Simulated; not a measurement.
# RuAs2 in the CdI2-type structure

Method: PBEsol, scalar-relativistic; no spin polarisation; PAW, 420 eV, 12×12×6 k-mesh, Gaussian smearing of 0.05 eV. The datasets are the program's generated set soft_2.

```
Ru As
1.0
     3.21223    0.00000    0.00000
    -1.60612    2.78187    0.00000
     0.00000    0.00000    5.47049
Ru As
1 2
Direct
  0.00000 0.00000 0.00000
  0.33333 0.66667 0.30543
  0.66667 0.33333 0.69457
```

The start was a prototype's sites filled with these elements. The Crystallography Open Database lists the compound in space group Pnnm, so this is a trial structure.

The cell has space group P-3m1 (read at 0.01 Å). In it the stress is 0.02, 0.02, 0.02, 0.00, 0.00, 0.00 GPa and the largest force component 0.002 eV/Å. Each change below starts from this cell, without further relaxation. Stress is in GPa, positive in compression, in the order xx, yy, zz, yz, xz, xy; energies are counted from the cell above and are free energies with the smearing's entropy, which match forces and stress in a metal.

Task: What happens when atom 3 (As) is moved by 0.08 Å along x?

Result: The energy changes by 14.3 meV per cell, and the force on it along the shift is -0.356 eV/Å (−F/u = 4.46 eV/Å²). Stress: 0.14, 0.05, 0.30, -0.22, 1.50, -0.46.
```
atom  Fx (eV/Å)      Fy      Fz
 Ru1      0.260  -0.026   0.044
 As2      0.097   0.002  -0.008
 As3     -0.356   0.024  -0.036
```
In a harmonic crystal the energy would rise by −½F·u = ½ × 4.46 × 0.08² eV = 14.3 meV, which matches.

Task: What stress follows from an engineering strain of -1 % in xy, atoms carried along?

Result: 0.00, 0.04, 0.03, 0.00, -0.56, 0.29 GPa; the energy changes by 0.4 meV per cell.
```tsv
atom	Fx (eV/Å)	Fy	Fz
Ru1	0.000	0.000	0.000
As2	-0.017	-0.001	0.002
As3	0.017	0.001	-0.002
```
The change of the stress over the strain gives a clamped-atom stiffness of about 29 GPa for this component.

Cost: 3 timed runs behind this (PBEsol single point; inputs of 3 atoms) needed 8 to 14 s of wall time each, on 4 threads (processor not recorded). Launch command: `dft run input.yaml --threads 4 --pin off --max-ram 4096MiB --backend cpu --events-out ev --progress --plain --runs-dir out`. The program was a development build.
